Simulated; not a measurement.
An input:

```yaml
crystal:
  lattice:
    - [2.5010294913, 0.0, 0.0]
    - [-1.2505147456, 2.1659550751, 0.0]
    - [0.0, 0.0, 8.1115419892]
  atoms:
    - { symbol: Mn, position: [1.0, 0.0, 1.0], spin: 0.764 }
    - { symbol: Mn, position: [1.0, 0.0, 0.5], spin: 0.764 }
    - { symbol: Mn, position: [0.3333333333, 0.6666666667, 0.25], spin: -0.681 }
    - { symbol: Mn, position: [0.6666666667, 0.3333333333, 0.75], spin: -0.681 }
hamiltonian:
  xc: revpbe
  pseudopotentials:
    kind: paw
    paw:
      Mn: "pseudopotentials/Mn.paw"
basis:
  ecutwfc: 420
  fft_grid_basis: typed
kpoints:
  mp_grid: { grid: [19, 19, 5], shift: [0, 0, 0] }
magnetization:
  spin_polarized: true
scf:
  occupations: { method: fermi_dirac, width: 0.05 }
output:
  write_density: true
  write_potential: true
  elf: true
  volumetric_format: npy
```

and its output:

```
Engine: dft, aarch64-unknown-linux-gnu
Pseudopotentials: kind: paw
Pseudopotential: Mn, paw, valence charge 15, recommended cutoff 420 eV (normal) 
Functional definition: revPBE
  parameter kappa = 1.245
  parameter beta = 0.06672455060314922
  exchange = pbe_x(kappa = kappa, mu = beta*pi^2/3)
  correlation = pbe_c(beta = beta)
Crystal: 4 atoms, lattice volume = 43.941 Å³
Basis set: ecut = 420 eV, 861 PW (Γ)
Bands: 38, of which v1, the nominal top of the filled ones, is band 30 counted from 1 (29 counted from 0)
Symmetry: 24 space group operations
Space group: P63/mmc (ITA 194), of the structure as read, at distance tolerance 3.5e-5 Å
Magnetic group: BNS 194.263 (UNI 1493), of the structure as read, at distance tolerance 3.5e-5 Å
k-points: 120 of 1805
Non-local potential: Mn, projectors of the file, l = 0: 3, l = 1: 2, l = 2: 3, l = 3: 1
PAW form: soft (Blöchl's): semilocal exchange-correlation on the pseudo side does not see the compensation charge
PAW frozen core: Mn, regenerated for the run's functional, and the local potential with it (the file was generated under x = pbe(κ = 0.804, μ = 0.2195149727645171), c = pbe(β = 0.06672455060314922))
PAW one-centre angular grid: Mn, 590 points (default); XC on 64 Gauss nodes
Initial density: superposition of atomic densities (chi_scale 0.1, normalization cell)
Starting moments: Σ|m| = 2.89 μB on 4 of 4 sites
Initial wavefunctions: pseudopotential atomic-orbital guess
Functional: x = revpbe(κ = 1.245, μ = 0.2195149727645171), c = pbe(β = 0.06672455060314922)
SCF iter   1: F=—  HF=-15609.477827 eV  |F-HF|=—  |Δ(HF+E_count)|=         —  Δρ=8.84e-2 (↑8.84e-2 ↓8.81e-2)  dr2=6.78e0  dr2_m=9.69e-1  M=0.153 μB ∫|m|=0.962 μB  β_m=0.30  ethr=3.10e-3  ⟨swp⟩=3.9  Hψ=28000  notcnv=0
Mixer restart at iter 1: flushing history
SCF iter   2: F=—  HF=-15606.142553 eV  |F-HF|=—  |Δ(HF+E_count)|=    3.34e0  Δρ=4.07e-2 (↑4.06e-2 ↓4.07e-2)  dr2=1.23e0  dr2_m=3.10e-1  M=0.156 μB ∫|m|=1.193 μB  β_m=0.41  ethr=3.10e-3  ⟨swp⟩=3.2  Hψ=17477  notcnv=0  defer=242
SCF iter   3: F=—  HF=-15607.126150 eV  |F-HF|=—  |Δ(HF+E_count)|=   9.84e-1  Δρ=9.54e-3 (↑8.25e-3 ↓9.54e-3)  dr2=3.24e-2  dr2_m=8.23e-3  M=0.156 μB ∫|m|=1.507 μB  β_m=0.57  ethr=2.04e-3  ⟨swp⟩=2.1  Hψ=13906  notcnv=0  defer=243
SCF iter   4: F=—  HF=-15608.087797 eV  |F-HF|=—  |Δ(HF+E_count)|=   9.62e-1  Δρ=1.51e-2 (↑7.47e-3 ↓1.51e-2)  dr2=2.28e-1  dr2_m=7.48e-3  M=0.107 μB ∫|m|=1.702 μB  β_m=0.57  ethr=5.40e-5  ⟨swp⟩=3.0  Hψ=20856  notcnv=0  defer=187
SCF iter   5: F=—  HF=-15608.152927 eV  |F-HF|=—  |Δ(HF+E_count)|=   6.51e-2  Δρ=9.56e-3 (↑9.56e-3 ↓5.51e-3)  dr2=3.78e-2  dr2_m=1.30e-2  M=0.154 μB ∫|m|=1.789 μB  β_m=0.65  ethr=5.40e-5  ⟨swp⟩=3.2  Hψ=17799  notcnv=0  defer=159
...
SCF iter  14: F=-15608.275015 eV  HF=-15608.275015 eV  |F-HF|=3.87e-7  |Δ(HF+E_count)|=   2.82e-6  Δρ=1.19e-4 (↑1.19e-4 ↓4.96e-5)  dr2=2.62e-6  dr2_m=2.71e-6  M=0.177 μB ∫|m|=3.176 μB  β_m=0.84  ethr=1.25e-8  ⟨swp⟩=2.0  Hψ=16405  notcnv=0  defer=161
SCF iter  15: F=-15608.275018 eV  HF=-15608.275018 eV  |F-HF|=4.95e-8  |Δ(HF+E_count)|=   2.23e-6  Δρ=3.03e-5 (↑3.03e-5 ↓2.65e-5)  dr2=1.33e-7  dr2_m=2.85e-7  M=0.177 μB ∫|m|=3.169 μB  β_m=0.92  ethr=4.37e-9  ⟨swp⟩=2.0  Hψ=12667  notcnv=0  defer=161
SCF iter  16: F=-15608.275018 eV  HF=-15608.275018 eV  |F-HF|=1.01e-9  |Δ(HF+E_count)|=   1.63e-7  Δρ=2.82e-6 (↑2.82e-6 ↓2.29e-6)  dr2=6.07e-9  dr2_m=5.40e-10  M=0.177 μB ∫|m|=3.167 μB  β_m=0.86  ethr=2.21e-10  ⟨swp⟩=2.0  Hψ=15096  notcnv=0  defer=161
SCF iter  17: F=-15608.275018 eV  HF=-15608.275018 eV  |F-HF|=5.84e-9  |Δ(HF+E_count)|=   2.96e-9  Δρ=2.52e-6 (↑2.33e-6 ↓2.52e-6)  dr2=6.71e-9  dr2_m=4.62e-10  M=0.177 μB ∫|m|=3.167 μB  ethr=1.01e-11  ⟨swp⟩=3.8  Hψ=29127  notcnv=0
SCF 1 converged in 17 iterations: F = -15608.275018 eV  dr2 = 6.71e-9
at 1 of the mixer's solves, the last at iteration 7, it left a direction of its history that read negative out of its fit and stepped the other way along it
SCF converged after 17 iterations
Magnetization: 0.1775 μB (30.0887 up, 29.9113 down)
Absolute magnetization: 3.1669 μB (∫|ρ↑−ρ↓|)
Spin contamination: 0.7553 ħ² per cell (⟨S²⟩ above its minimum at these occupations)
Per-site moments (μB) at R_I (Å): [(0.8015194433940034, 1.0268987706576835), (0.8015194433940035, 1.0268987706576835), (-0.714463552269743, 1.0268987706576835), (-0.7144635522697429, 1.0268987706576835)]
Free energy (F): -15608.275018 eV
Harris-Foulkes:  -15608.275018 eV  (|F-HF|=5.84e-9)
Internal energy: -15608.236190 eV  (E = F + TS)
E sigma→0 (E₀):  -15608.255604 eV
Entropy (-TS):   -0.038827 eV (-9.707 meV/atom)
Fermi energy:    19.856297 eV
--- Per-component energies (eV) ---
  E_band       = -653.855221
  E_kinetic    = 1231.203517
  E_local      = -6340.322461  (includes V_loc(G=0)·N_el)
  E_nonlocal   = 944.741314
  E_hartree    = 2637.090489
  E_xc         = -462.494140
  E_vxc        = -592.148277  (∫ρ·V_xc dr)
  E_paw        = -5199.428974  (= ΣΔE_a)
  E_vpaw       = -1171.502863  (= ΣTr[D̂ρ^β])
  E_aug_tail   = -0.000034  (compensation charges beyond the density's cutoff)
  E_ewald      = -8418.883775
  E_core_change = -0.142127  (= ΣΔE_core)
  E_smearing   = -0.038827  (= −TS)
  E_closure    = 0.000000  (closes the sum)
  Σ components = -15608.275018   (vs F -15608.275018, Δ=0.00e0)
--- Band table (eV; the first three rows and the last of 240) ---
  k-point 0 ↑: bands = ["-59.8049", "-59.7987", "-58.9815", "-58.9746", "-28.6606", "-28.5385", "-28.1728", "-28.1728", "-28.1698", "-28.1698", "-27.6376", "-27.5051", "-27.4049", "-27.4049", "-27.4016", "-27.4016", "11.6125", "13.8002", "13.9817", "15.4315", "18.0477", "18.4935", "18.5512", "18.5512", "18.6478", "18.6478", "18.8766", "19.0595", "19.0595", "19.4042", "19.4042", "19.7965", "19.7965", "20.3788", "20.6453", "20.6453", "21.0470", "21.0470"]
  k-point 1 ↑: bands = ["-59.8043", "-59.7993", "-58.9808", "-58.9753", "-28.6502", "-28.5517", "-28.1725", "-28.1725", "-28.1701", "-28.1701", "-27.6234", "-27.5166", "-27.4046", "-27.4046", "-27.4019", "-27.4019", "11.7178", "13.1635", "14.5778", "15.4112", "18.1514", "18.5710", "18.5710", "18.5775", "18.6557", "18.6557", "18.8285", "19.0507", "19.0507", "19.3024", "19.3024", "19.9193", "19.9193", "20.0899", "20.5469", "20.5469", "21.1518", "21.1518"]
  k-point 2 ↑: bands = ["-59.8027", "-59.8008", "-58.9791", "-58.9770", "-28.6218", "-28.5844", "-28.1717", "-28.1717", "-28.1708", "-28.1708", "-27.5882", "-27.5475", "-27.4037", "-27.4037", "-27.4027", "-27.4027", "12.0277", "12.5228", "15.0682", "15.3195", "18.4346", "18.6181", "18.6181", "18.6556", "18.6556", "18.6858", "18.8592", "19.0624", "19.0624", "19.1523", "19.1523", "19.4421", "20.1372", "20.1372", "20.3562", "20.3562", "21.3453", "21.3453"]
  k-point 119 ↓: bands = ["-59.6720", "-59.6720", "-58.8035", "-58.8035", "-28.5339", "-28.5260", "-28.4962", "-28.4926", "-28.4661", "-28.4630", "-27.7346", "-27.7278", "-27.6708", "-27.6668", "-27.4393", "-27.4265", "16.6097", "16.6116", "16.9268", "16.9328", "17.1151", "17.1207", "17.1698", "17.2706", "18.0520", "18.0745", "18.5399", "18.6393", "19.8623", "19.9098", "20.4810", "20.5388", "21.3590", "21.4469", "21.5234", "21.5309", "26.0309", "26.2526"]
```

Time and hardware: the run behind this (4 atoms in its input) took 32 s of wall time on 2 threads (processor not recorded). The program was a development build.
